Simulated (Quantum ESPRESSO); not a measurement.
# BN (F-43m): modes at Γ and the response to a field, part 3 of 4

Which modes does BN (F-43m) have at the zone centre?

Quantum ESPRESSO 7.5; DFT LDA, scalar-relativistic, plane waves, PseudoDojo norm-conserving pseudopotentials.

So far. Step 6 (Modes with the sum rule): The rule moves no optical mode by more than 0.1 cm⁻¹. Step 7 (The LO-TO splitting (1 0 0)): The field moves one mode, from 1069 to 1301 cm⁻¹; the others stay.

## (9) Linear response at Γ, volume × 0.94

It starts from a fresh copy of the ground state of step 8.

File ph.in:

```
phonons
 &inputph
    prefix='x',
    outdir='./tmp',
    fildyn='s.dyn',
    tr2_ph=1.0d-18,
    epsil=.true.,
 /
0.000000000000 0.000000000000 0.000000000000
```

The run is started by

```console
$ OMP_NUM_THREADS=1 mpirun -n 4 ph.x -nk 4 -in ph.in > ph.out
```

Log:

```text
[banners, grids, parts of the stress and lines that vanish by symmetry left out]
[banner, memory and clock lines left out]
Program PHONON v.7.5

     ./tmp/x.save/

     IMPORTANT: XC functional enforced from input :
     Exchange-correlation= PW
                           (   1   4   0   0   0   0   0)
     Any further DFT definition will be discarded
     Please, verify this is what you really want

     G-vector sticks info

     Reading collected, re-writing distributed wavefunctions in ./tmp/

     Number and degeneracy of irreps per q-point
       N         xq(1)         xq(2)         xq(3)   N irreps
       1   0.000000000   0.000000000   0.000000000       2
        3   3

     Calculation of q =    0.0000000   0.0000000   0.0000000

     phonons

     bravais-lattice index     =            2
     lattice parameter (alat)  =       6.6296  a.u.
     unit-cell volume          =      72.8465 (a.u.)^3
     number of atoms/cell      =            2
     number of atomic types    =            2
     kinetic-energy cut-off    =      92.0000  Ry
     charge density cut-off    =     368.0000  Ry
     convergence threshold     =      1.0E-18
     beta                      =       0.7000
     number of iterations used =            4
     Exchange-correlation= PW
                           (   1   4   0   0   0   0   0)

     celldm(1)=    6.62964  celldm(2)=    0.00000  celldm(3)=    0.00000
     celldm(4)=    0.00000  celldm(5)=    0.00000  celldm(6)=    0.00000

     crystal axes: (cart. coord. in units of alat)
               a(1) = ( -0.5000  0.0000  0.5000 )
               a(2) = (  0.0000  0.5000  0.5000 )
               a(3) = ( -0.5000  0.5000  0.0000 )

     reciprocal axes: (cart. coord. in units 2 pi/alat)
               b(1) = ( -1.0000 -1.0000  1.0000 )
               b(2) = (  1.0000  1.0000  1.0000 )
               b(3) = ( -1.0000  1.0000 -1.0000 )

     Atoms inside the unit cell:

     Cartesian axes

     site n.  atom      mass           positions (alat units)
        1  B      10.8100   tau(    1) = (    0.00000    0.00000    0.00000  )
        2  N      14.0070   tau(    2) = (   -0.75000    0.75000    0.75000  )

     Computing dynamical matrix for
                    q = (   0.0000000   0.0000000   0.0000000 )

     25 Sym.Ops. (with q -> -q+G )

     G cutoff =  409.7013  (   8657 G-vectors)     FFT grid: ( 30, 30, 30)
     number of k points=    72
                       cart. coord. in units 2pi/alat
        k(    1) = (   0.0000000   0.0000000   0.0000000), wk =   0.0011574
        k(    2) = (  -0.0833333   0.0833333  -0.0833333), wk =   0.0092593
        k(    3) = (  -0.1666667   0.1666667  -0.1666667), wk =   0.0092593
        [... further k-points left out ...]

     PseudoPot. # 1 for B  read from file:
     ./pseudo/B.upf
     Pseudo is Norm-conserving + core correction, Zval =  3.0
     Using radial grid of 1498 points,  4 beta functions with:
                l(1) =   0
                l(2) =   0
                l(3) =   1
                l(4) =   1

     PseudoPot. # 2 for N  read from file:
     ./pseudo/N.upf
     Pseudo is Norm-conserving + core correction, Zval =  5.0
     Using radial grid of 1058 points,  4 beta functions with:
                l(1) =   0
                l(2) =   0
                l(3) =   1
                l(4) =   1

     Mode symmetry, T_d (-43m)  point group:

     Electric field:
     Dielectric constant
     Born effective charges as d Force / d E

     Atomic displacements:
     There are    2 irreducible representations

     Representation     1      3 modes -  To be done

     Representation     2      3 modes -  To be done

     Alpha used in Ewald sum =   2.8000

     Electric Fields Calculation

      iter #   1   av.it.:   6.1
      thresh= 1.000E-02 alpha_mix =  0.700 |ddv_scf|^2 =  1.758E-08

      iter #   2   av.it.:  10.8
      thresh= 1.326E-05 alpha_mix =  0.700 |ddv_scf|^2 =  1.619E-10

      iter #   3   av.it.:  11.1
      thresh= 1.273E-06 alpha_mix =  0.700 |ddv_scf|^2 =  8.615E-12

      iter #   4   av.it.:  11.2
      thresh= 2.935E-07 alpha_mix =  0.700 |ddv_scf|^2 =  2.766E-14

      iter #   5   av.it.:  10.4
      thresh= 1.663E-08 alpha_mix =  0.700 |ddv_scf|^2 =  6.006E-17

      iter #   6   av.it.:  10.9
      thresh= 7.750E-10 alpha_mix =  0.700 |ddv_scf|^2 =  3.395E-19

     End of electric fields calculation

          Dielectric constant in cartesian axis

          (       4.454157894      -0.000000000       0.000000000 )
          (      -0.000000000       4.454157894      -0.000000000 )
          (       0.000000000      -0.000000000       4.454157894 )

          Effective charges (d Force / dE) in cartesian axis without acoustic sum rule applied (asr)

           atom    1  B     Mean Z*:        1.84932
      Ex  (        1.84932       -0.00000       -0.00000 )
      Ey  (       -0.00000        1.84932        0.00000 )
      Ez  (       -0.00000        0.00000        1.84932 )
           atom    2  N     Mean Z*:       -1.84935
      Ex  (       -1.84935        0.00000       -0.00000 )
      Ey  (        0.00000       -1.84935        0.00000 )
      Ez  (       -0.00000        0.00000       -1.84935 )

          Effective charges Sum: Mean:       -0.00003
             -0.00003        0.00000       -0.00000
              0.00000       -0.00003        0.00000
             -0.00000        0.00000       -0.00003

          Effective charges (d Force / dE) in cartesian axis with asr applied:
           atom    1  B     Mean Z*:        1.84933
      E*x (        1.84933       -0.00000        0.00000 )
      E*y (       -0.00000        1.84933       -0.00000 )
      E*z (        0.00000       -0.00000        1.84933 )
           atom    2  N     Mean Z*:       -1.84933
      E*x (       -1.84933        0.00000       -0.00000 )
      E*y (        0.00000       -1.84933        0.00000 )
      E*z (       -0.00000        0.00000       -1.84933 )

     Representation #   1 modes #   1   2   3

     Self-consistent Calculation

      iter #   1   av.it.:   7.6
      thresh= 1.000E-02 alpha_mix =  0.700 |ddv_scf|^2 =  8.751E-07

      iter #   2   av.it.:  11.0
      thresh= 9.354E-05 alpha_mix =  0.700 |ddv_scf|^2 =  2.557E-09

      iter #   3   av.it.:  11.0
      thresh= 5.057E-06 alpha_mix =  0.700 |ddv_scf|^2 =  1.830E-10

      iter #   4   av.it.:  11.1
      thresh= 1.353E-06 alpha_mix =  0.700 |ddv_scf|^2 =  8.815E-13

      iter #   5   av.it.:  10.9
      thresh= 9.389E-08 alpha_mix =  0.700 |ddv_scf|^2 =  9.655E-15

      iter #   6   av.it.:  10.9
      thresh= 9.826E-09 alpha_mix =  0.700 |ddv_scf|^2 =  1.674E-17

      iter #   7   av.it.:  10.7
      thresh= 4.091E-10 alpha_mix =  0.700 |ddv_scf|^2 =  8.594E-19

     End of self-consistent calculation

     Convergence has been achieved

     Representation #   2 modes #   4   5   6

     Self-consistent Calculation

      iter #   1   av.it.:   6.4
      thresh= 1.000E-02 alpha_mix =  0.700 |ddv_scf|^2 =  2.773E-08

      iter #   2   av.it.:  10.9
      thresh= 1.665E-05 alpha_mix =  0.700 |ddv_scf|^2 =  6.060E-10

      iter #   3   av.it.:  10.9
      thresh= 2.462E-06 alpha_mix =  0.700 |ddv_scf|^2 =  1.158E-11

      iter #   4   av.it.:  10.8
      thresh= 3.403E-07 alpha_mix =  0.700 |ddv_scf|^2 =  2.366E-13

      iter #   5   av.it.:  10.9
      thresh= 4.864E-08 alpha_mix =  0.700 |ddv_scf|^2 =  6.042E-16

      iter #   6   av.it.:  11.5
      thresh= 2.458E-09 alpha_mix =  0.700 |ddv_scf|^2 =  9.798E-19

     End of self-consistent calculation

     Convergence has been achieved

     Number of q in the star =    1
     List of q in the star:
          1   0.000000000   0.000000000   0.000000000

          Dielectric constant in cartesian axis

          (       4.454157894      -0.000000000       0.000000000 )
          (      -0.000000000       4.454157894      -0.000000000 )
          (       0.000000000      -0.000000000       4.454157894 )

          Effective charges (d Force / dE) in cartesian axis without acoustic sum rule applied (asr)

           atom    1  B     Mean Z*:        1.84932
      Ex  (        1.84932       -0.00000       -0.00000 )
      Ey  (       -0.00000        1.84932        0.00000 )
      Ez  (       -0.00000        0.00000        1.84932 )
           atom    2  N     Mean Z*:       -1.84935
      Ex  (       -1.84935        0.00000       -0.00000 )
      Ey  (        0.00000       -1.84935        0.00000 )
      Ez  (       -0.00000        0.00000       -1.84935 )

          Effective charges Sum: Mean:       -0.00003
             -0.00003        0.00000       -0.00000
              0.00000       -0.00003        0.00000
             -0.00000        0.00000       -0.00003

          Effective charges (d Force / dE) in cartesian axis with asr applied:
           atom    1  B     Mean Z*:        1.84933
      E*x (        1.84933       -0.00000        0.00000 )
      E*y (       -0.00000        1.84933       -0.00000 )
      E*z (        0.00000       -0.00000        1.84933 )
           atom    2  N     Mean Z*:       -1.84933
      E*x (       -1.84933        0.00000       -0.00000 )
      E*y (        0.00000       -1.84933        0.00000 )
      E*z (       -0.00000        0.00000       -1.84933 )

     Diagonalizing the dynamical matrix

     q = (    0.000000000   0.000000000   0.000000000 )

 **************************************************************************
     freq (    1) =       0.053192 [THz] =       1.774278 [cm-1]
     freq (    2) =       0.053192 [THz] =       1.774278 [cm-1]
     freq (    3) =       0.053192 [THz] =       1.774278 [cm-1]
     freq (    4) =      34.530039 [THz] =    1151.798116 [cm-1]
     freq (    5) =      34.530039 [THz] =    1151.798116 [cm-1]
     freq (    6) =      34.530039 [THz] =    1151.798116 [cm-1]
 **************************************************************************

     Mode symmetry, T_d (-43m)  point group:

     freq (   1-   3) =          1.8  [cm-1]   --> T_2  G_15 P_4   I+R
     freq (   4-   6) =       1151.8  [cm-1]   --> T_2  G_15 P_4   I+R
```

Wall time 23 s (4 MPI ranks of Arm Neoverse V2, shared host).

Read from the output:

```
largest acoustic frequency at the zone centre before the sum rule : 1.77 cm⁻¹
highest optical zone-centre mode (no LO-TO term)                  : 1152 cm⁻¹
lowest optical zone-centre mode                                   : 1152 cm⁻¹
mean high-frequency dielectric constant                           : 4.454
largest Born charge in size (third of the trace)                  : 1.849 e
```

Born charge (rows field, columns displacement), before the sum rule (e), principal values of the symmetric part by kind of site:

```csv
atom,atoms with these values,low,middle,high,mean
B1,1,1.85,1.85,1.85,1.85
N2,1,-1.85,-1.85,-1.85,-1.85
```

In full for B1:

```
1.85 0.00 0.00
0.00 1.85 0.00
0.00 0.00 1.85
```

High-frequency dielectric tensor:

```
4.45 0.00 0.00
0.00 4.45 0.00
0.00 0.00 4.45
```

The highest optical mode without the LO-TO term lies at 1151.8 cm⁻¹.

## (10) Ground state, volume × 0.97

File scf.in:

```
 &control
    calculation='scf',
    prefix='x',
    outdir='./tmp',
    pseudo_dir='./pseudo',
    tprnfor=.true.,
    tstress=.true.,
 /
 &system
    ibrav=2,
    celldm(1)=6.69942603,
    nat=2,
    ntyp=2,
    ecutwfc=92.0,
    occupations='fixed',
    nbnd=6,
 /
 &electrons
    conv_thr=1.0d-12,
    mixing_beta=0.7,
    electron_maxstep=100,
 /
ATOMIC_SPECIES
 B      10.8100  B.upf
 N      14.0070  N.upf
ATOMIC_POSITIONS crystal
 B      0.000000000   0.000000000   0.000000000
 N      0.750000000   0.750000000   0.750000000
K_POINTS automatic
 12 12 12 0 0 0
```

The run is started by

```console
$ OMP_NUM_THREADS=1 mpirun -n 4 pw.x -nk 4 -in scf.in > scf.out
```

Log:

```text
[banners, grids, parts of the stress and lines that vanish by symmetry left out]
[banner, memory and clock lines left out]
Program PWSCF v.7.5

[...]
kinetic-energy cutoff     =      92.0000  Ry
     charge density cutoff     =     368.0000  Ry
     scf convergence threshold =      1.0E-12
[...]
Exchange-correlation= SLA  PW   NOGX NOGC
                           (   1   4   0   0   0   0   0)
[...]
24 Sym. Ops. (no inversion) found
[...]
number of k points=    72
[...]
c_bands:  1 eigenvalues not converged
[...]
c_bands:  1 eigenvalues not converged
     c_bands:  1 eigenvalues not converged
     c_bands:  1 eigenvalues not converged
[...]
c_bands:  1 eigenvalues not converged
     c_bands:  1 eigenvalues not converged
[...]
End of self-consistent calculation
[...]
highest occupied, lowest unoccupied level (ev):    11.8659   16.3639
!    total energy              =     -26.85098537 Ry
[...]
convergence has been achieved in  16 iterations
[...]
atom    1 type  1   force =     0.00000000    0.00000000    0.00000000
     atom    2 type  2   force =     0.00000000    0.00000000   -0.00000000
     Total force =     0.000000     Total SCF correction =     0.000000
[...]
total   stress  (Ry/bohr**3)                   (kbar)     P=      129.22
[...]
XML data file, charge density, pseudopotentials, collected wavefunctions
```

The job ended after 3.6 s (4 MPI ranks; 14 s of CPU time).

Read from the output:

```yaml
volume_per_atom: 5.570 Å³
pressure: 12.92 GPa
gap_on_the_k_mesh: 4.498 eV
```

## (11) Zone-centre response, volume × 0.97

It starts from a fresh copy of the ground state of step 10.

ph.in is that of step 9.

The run is started by

```console
$ OMP_NUM_THREADS=1 mpirun -n 4 ph.x -nk 4 -in ph.in > ph.out
```

Log:

```text
[banners, grids, parts of the stress and lines that vanish by symmetry left out]
[banner, memory and clock lines left out]
Program PHONON v.7.5

[...]
Exchange-correlation= PW
                           (   1   4   0   0   0   0   0)
[...]
kinetic-energy cut-off    =      92.0000  Ry
     charge density cut-off    =     368.0000  Ry
     convergence threshold     =      1.0E-18
[...]
Exchange-correlation= PW
                           (   1   4   0   0   0   0   0)
[...]
q = (   0.0000000   0.0000000   0.0000000 )
     25 Sym.Ops. (with q -> -q+G )
     G cutoff =  418.3726  (   8873 G-vectors)     FFT grid: ( 30, 30, 30)
     number of k points=    72
[...]
Mode symmetry, T_d (-43m)  point group:
[...]
Dielectric constant
[...]
End of electric fields calculation
          Dielectric constant in cartesian axis
          (       4.479703802       0.000000000       0.000000000 )
[...]
Ey  (        0.00000        1.86410       -0.00000 )
      Ez  (       -0.00000       -0.00000        1.86410 )
           atom    2  N     Mean Z*:       -1.86413
      Ex  (       -1.86413        0.00000        0.00000 )
      Ey  (       -0.00000       -1.86413       -0.00000 )
      Ez  (        0.00000       -0.00000       -1.86413 )
          Effective charges Sum: Mean:       -0.00003
[...]
Effective charges (d Force / dE) in cartesian axis with asr applied:
           atom    1  B     Mean Z*:        1.86412
[...]
atom    2  N     Mean Z*:       -1.86412
[...]
q = (    0.000000000   0.000000000   0.000000000 )
[...]
freq (    1) =      -0.047020 [THz] =      -1.568435 [cm-1]
     freq (    2) =      -0.047020 [THz] =      -1.568435 [cm-1]
     freq (    3) =      -0.047020 [THz] =      -1.568435 [cm-1]
     freq (    4) =      33.248695 [THz] =    1109.057077 [cm-1]
     freq (    5) =      33.248695 [THz] =    1109.057077 [cm-1]
     freq (    6) =      33.248695 [THz] =    1109.057077 [cm-1]
[...]
Mode symmetry, T_d (-43m)  point group:
     freq (   1-   3) =         -1.6  [cm-1]   --> T_2  G_15 P_4   I+R
     freq (   4-   6) =       1109.1  [cm-1]   --> T_2  G_15 P_4   I+R
```

The job ended after 25 s (4 MPI ranks; 99 s of CPU time).

This step gave:

```
largest acoustic frequency at the zone centre before the sum rule : -1.57 cm⁻¹
highest optical zone-centre mode (no LO-TO term)                  : 1109 cm⁻¹
lowest optical zone-centre mode                                   : 1109 cm⁻¹
mean high-frequency dielectric constant                           : 4.480
largest Born charge in size (third of the trace)                  : 1.864 e
```

Born charge (rows field, columns displacement), before the sum rule (e), principal values of the symmetric part by kind of site:

```csv
atom,atoms with these values,low,middle,high,mean
B1,1,1.86,1.86,1.86,1.86
N2,1,-1.86,-1.86,-1.86,-1.86
```

In full for N2:

```
-1.86  0.00  0.00
 0.00 -1.86  0.00
 0.00  0.00 -1.86
```

The highest optical mode without the LO-TO term lies at 1109.1 cm⁻¹, -42.7 from the run before.

## (12) Ground state, volume × 1.03

Edit scf.in of step 10 so:

```diff
@@ -10,3 +10,3 @@
     ibrav=2,
-    celldm(1)=6.69942603,
+    celldm(1)=6.83480444,
     nat=2,
```

The run is started by

```console
$ OMP_NUM_THREADS=1 mpirun -n 4 pw.x -nk 4 -in scf.in > scf.out
```

Log:

```text
[banners, grids, parts of the stress and lines that vanish by symmetry left out]
[banner, memory and clock lines left out]
Program PWSCF v.7.5

[...]
kinetic-energy cutoff     =      92.0000  Ry
     charge density cutoff     =     368.0000  Ry
     scf convergence threshold =      1.0E-12
[...]
Exchange-correlation= SLA  PW   NOGX NOGC
                           (   1   4   0   0   0   0   0)
[...]
24 Sym. Ops. (no inversion) found
[...]
number of k points=    72
[...]
End of self-consistent calculation
[...]
highest occupied, lowest unoccupied level (ev):    10.8845   15.3015
!    total energy              =     -26.85108584 Ry
[...]
convergence has been achieved in  14 iterations
[...]
atom    1 type  1   force =     0.00000000    0.00000000   -0.00000000
     atom    2 type  2   force =     0.00000000    0.00000000    0.00000000
     Total force =     0.000000     Total SCF correction =     0.000000
[...]
total   stress  (Ry/bohr**3)                   (kbar)     P=     -111.92
[...]
XML data file, charge density, pseudopotentials, collected wavefunctions
```

Run time: 3.2 s. Hardware: 4 MPI ranks; 13 s of CPU time.

Numbers from this step:

```yaml
volume_per_atom: 5.914 Å³
pressure: -11.19 GPa
gap_on_the_k_mesh: 4.417 eV
```

## (13) Zone-centre response, volume × 1.03

It starts from a fresh copy of the ground state of step 12.

ph.in is that of step 11.

The run is started by

```console
$ OMP_NUM_THREADS=1 mpirun -n 4 ph.x -nk 4 -in ph.in > ph.out
```

Log:

```text
[banners, grids, parts of the stress and lines that vanish by symmetry left out]
[banner, memory and clock lines left out]
Program PHONON v.7.5

[...]
Exchange-correlation= PW
                           (   1   4   0   0   0   0   0)
[...]
kinetic-energy cut-off    =      92.0000  Ry
     charge density cut-off    =     368.0000  Ry
     convergence threshold     =      1.0E-18
[...]
Exchange-correlation= PW
                           (   1   4   0   0   0   0   0)
[...]
q = (   0.0000000   0.0000000   0.0000000 )
     25 Sym.Ops. (with q -> -q+G )
     G cutoff =  435.4520  (   9505 G-vectors)     FFT grid: ( 30, 30, 30)
     number of k points=    72
[...]
Mode symmetry, T_d (-43m)  point group:
[...]
Dielectric constant
[...]
End of electric fields calculation
          Dielectric constant in cartesian axis
          (       4.535381061       0.000000000      -0.000000000 )
[...]
Ey  (        0.00000        1.89216        0.00000 )
      Ez  (       -0.00000        0.00000        1.89216 )
           atom    2  N     Mean Z*:       -1.89219
      Ex  (       -1.89219        0.00000        0.00000 )
      Ey  (        0.00000       -1.89219        0.00000 )
      Ez  (        0.00000        0.00000       -1.89219 )
          Effective charges Sum: Mean:       -0.00003
[...]
Effective charges (d Force / dE) in cartesian axis with asr applied:
           atom    1  B     Mean Z*:        1.89218
[...]
atom    2  N     Mean Z*:       -1.89218
[...]
q = (    0.000000000   0.000000000   0.000000000 )
[...]
freq (    1) =       0.038508 [THz] =       1.284503 [cm-1]
     freq (    2) =       0.038508 [THz] =       1.284503 [cm-1]
     freq (    3) =       0.038508 [THz] =       1.284503 [cm-1]
     freq (    4) =      30.888507 [THz] =    1030.329679 [cm-1]
     freq (    5) =      30.888507 [THz] =    1030.329679 [cm-1]
     freq (    6) =      30.888507 [THz] =    1030.329679 [cm-1]
[...]
Mode symmetry, T_d (-43m)  point group:
     freq (   1-   3) =          1.3  [cm-1]   --> T_2  G_15 P_4   I+R
     freq (   4-   6) =       1030.3  [cm-1]   --> T_2  G_15 P_4   I+R
```

It took 25 s on 4 MPI ranks; 1.7 min of CPU time.

Read from the output:

| Quantity | Value |
| --- | --- |
| largest acoustic frequency at the zone centre before the sum rule | 1.28 cm⁻¹ |
| highest optical zone-centre mode (no LO-TO term) | 1030 cm⁻¹ |
| lowest optical zone-centre mode | 1030 cm⁻¹ |
| mean high-frequency dielectric constant | 4.535 |
| largest Born charge in size (third of the trace) | 1.892 e |

Born charge (rows field, columns displacement), before the sum rule (e), principal values of the symmetric part by kind of site:

```csv
atom,atoms with these values,low,middle,high,mean
B1,1,1.89,1.89,1.89,1.89
N2,1,-1.89,-1.89,-1.89,-1.89
```

In full for N2:

```
-1.89  0.00  0.00
 0.00 -1.89  0.00
 0.00  0.00 -1.89
```

The highest optical mode without the LO-TO term lies at 1030.3 cm⁻¹, -78.7 from the run before.

(Continued in part 4 of 4.)

[Host names and launcher messages were left out of these logs when they were recorded.]

[Logs are printed without paths, hosts, clocks, repeated set-up lines and the standing remarks that a program may print on its own settings, such as how far it seeks lower states.]

[Hosts, paths, dates, database ids (printed as entryN), source tags and the programs' standing remarks are cut or masked in the printed files.]
